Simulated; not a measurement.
# MoIr: one candidate structure, part 3 of 3

Aim: relax MoIr from this start, nickel arsenide type (P6_3/mmc, No. 194), and see where it ends.

DFT PBE, scalar-relativistic, plane waves, PAW.

### 4 The relaxation

Input file input.yaml:

```yaml
crystal:
  lattice:
    - [3.9265170557, 0.0, 0.0]
    - [-1.9632585278, 3.4004635186, 0.0]
    - [0.0, 0.0, 5.3057514878]
  atoms:
    - { symbol: Mo, position: [0.0, 0.0, 0.0] }
    - { symbol: Mo, position: [0.0, 0.0, 0.5] }
    - { symbol: Ir, position: [0.3333333333, 0.6666666667, 0.25] }
    - { symbol: Ir, position: [0.6666666667, 0.3333333333, 0.75] }
basis:
  ecutwfc: 420
kpoints:
  mp_grid: { grid: [12, 12, 10] }
hamiltonian:
  xc: pbe
scf:
  occupations: { method: gaussian, width: 0.1 }
output:
  forces: true
  stress: true
  eigenvalues: true
relax:
  adjacent_minimum: "off"
  f_tol: 0.01
  max_steps: 80
  cell: { stress_tol: 0.05 }
```

The run is started by

```bash
$ dft run input.yaml --threads 1 --pin off --max-ram 2560MiB --backend cpu --events-out ev --progress --plain --runs-dir out
```

Log (excerpt; [...] marks lines left out):

```text
Warning: RAYON_NUM_THREADS=1 ignored (pool sized by the plan → 1); use --threads N
[...]
Pseudopotentials: kind: paw
Pseudopotential: Mo, paw, valence charge 14, recommended cutoff 420 eV (normal), Mo.paw
Pseudopotential: Ir, paw, valence charge 17, recommended cutoff 420 eV (normal), Ir.paw
Functional definition: PBE
[...]
Crystal: 4 atoms, lattice volume = 70.842 Å³
[...]
  cell:  # Å, volume = 70.8184 Å³
    - [3.9368658001591035, -2.8943561189320025e-11, 0.0]
    - [-1.9684329000544858, 3.409425794242406, 0.0]
    - [0.0, 0.0, 5.27611235379892]
  atoms:
    - { symbol: Mo, position: [-1.3164971190181216e-34, -1.0324503641998226e-36, 7.089630811546055e-38] }
    - { symbol: Mo, position: [-1.3002270450843678e-34, 1.3274361800016251e-36, 0.5] }
    - { symbol: Ir, position: [0.33333333333333326, 0.6666666666666666, 0.25] }
    - { symbol: Ir, position: [0.6666666666666667, 0.3333333333333333, 0.7500000000000001] }
```

Run time: 90 s. Hardware: 1 thread of Intel Xeon Platinum 8259CL at 2.50GHz (Skylake/Cascade Lake), shared host; peak memory 0.58 GiB.

The steps of the relaxation:

| step | E - E(step 1) (eV/cell) | largest force component (eV/Å) | pressure (GPa) | volume (Å³) |
| --- | --- | --- | --- | --- |
| 1 | 0.0000 | 0.0000 | -0.18 | 70.84 |
| 2 | -0.0007 | 0.0000 | 0.25 | 70.72 |
| 3 | -0.0008 | 0.0000 | -0.03 | 70.82 |
| 4 | -0.0008 | 0.0000 | -0.03 | 70.82 |

Step 1 is the start. Step 4 repeats the geometry before it on a plane-wave basis chosen anew for that cell, so its energy need not be comparable with the rows above.

|  | before | after | change |
| --- | --- | --- | --- |
| a (Å) | 3.927 | 3.937 | +0.3 % |
| b (Å) | 3.927 | 3.937 | +0.3 % |
| c (Å) | 5.306 | 5.276 | -0.6 % |
| volume (Å³/atom) | 17.71 | 17.70 | 0.0 % |
| shortest distance (Å) | 2.627 | 2.628 | +0.1 % |
| space group (0.01 Å) | P6_3/mmc | P6_3/mmc | same |

Forces and stress were held to the start's 24 operations: a distortion of lower symmetry was not tested.

### 5 Results

What follows sums up all 3 parts. Changes of volume or cell count from the first structure of part 1.

Formation energies count from the elements, computed with the same settings in runs not shown here.

| quantity | value |
| --- | --- |
| cell | a = 3.937 Å, b = 3.937 Å, c = 5.276 Å, α = 90.00°, β = 90.00°, γ = 120.00° |
| space group | P6_3/mmc (No. 194) |
| volume | 17.70 Å³/atom |
| gap on the mesh | none (metal) |
| formation energy from the elements | +0.567 eV/atom |

What this shows: The space group stayed P6_3/mmc, and from the first guess the volume went from 14.50 to 17.70 Å³/atom. The formation energy of +0.57 eV/atom is positive, so the elements lie lower than this structure; another structure of the compound can lie lower. Spin-orbit coupling is left out for Ir.
